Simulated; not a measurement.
Structure: an ordered 8-atom cell of Mg3ZnS4 on the rocksalt lattice (Pm-3m), at its r2SCAN minimum. The symmetry is Pm-3m (No. 221, cubic); conventional cell a = 5.169 Å, 17.27 Å³ an atom. Around Mg lie 6 S at 2.58 Å; around S lie 4 Mg at 2.58 Å and 2 Zn at 2.58 Å; around Zn lie 6 S at 2.58 Å; around S lie 6 Mg at 2.58 Å.

```
CELL_PARAMETERS angstrom
5.16943 0.00000 0.00000
0.00000 5.16943 0.00000
0.00000 0.00000 5.16943
ATOMIC_POSITIONS crystal
Mg 0.50000 0.00000 0.00000
S 0.00000 0.50000 0.50000
Mg 0.00000 0.50000 0.00000
S 0.50000 0.00000 0.50000
Mg 0.00000 0.00000 0.50000
S 0.50000 0.50000 0.00000
Zn 0.50000 0.50000 0.50000
S 0.00000 0.00000 0.00000
```

3 runs of the program on this cell differ in the functional (and in the settings that go with it). Levels are in eV from each run's valence top; v1 is the last filled band, c1 the first empty one.

Run A, mean stress 0.0 GPa (compression positive):
```tsv
point	v2	v1	c1	c2
Γ	-0.25	-0.25	0.61	3.32
X	-1.18	-1.18	3.78	5.41
M	-0.91	-0.04	5.11	5.72
R	0.00	0.00	4.81	4.81
```

Run B, mean stress +1.4 GPa (compression positive):
```tsv
point	v2	v1	c1	c2
Γ	-0.25	-0.25	0.12	2.64
X	-1.15	-1.15	3.32	4.72
M	-0.88	-0.04	4.56	5.12
R	0.00	0.00	4.17	4.17
```

Run C, mean stress -0.2 GPa (compression positive):
```tsv
point	v2	v1	c1	c2
Γ	-0.21	-0.21	1.19	3.69
X	-1.22	-1.22	4.48	5.90
M	-0.91	-0.04	5.81	6.26
R	0.00	0.00	5.22	5.22
```

**Question.** Match the runs to PBE, r2SCAN, HSE06.

**Answer.** A is r2SCAN, B is PBE, C is HSE06. In order of the gap: PBE 0.12, r2SCAN 0.61, HSE06 1.19 eV.

Note: simulated data, non-magnetic, for a generated structure that need not be the stable one.

The program warns that its thresholds are loose for a hybrid's stress.

The meshes of the hybrids are coarse, so their gaps aren't converged to the digits shown.

Wall times with 8 atoms in the input: PBE band structure, 4.5 s on 2 threads; r2SCAN single point, 5.8 s on 2 threads; r2SCAN relaxation, 9.7 s on 2 threads; PBE relaxation, 9.8 s on 2 threads; HSE06 single point, 28 s on one NVIDIA H100 GPU, with 2 threads. They ran on 2 threads of AMD EPYC 7R13 (Zen 3), plus one NVIDIA H100 GPU for one of the runs. Each time covers all that its run computed. The hosts were shared, so the times are rough. The program was a development build.
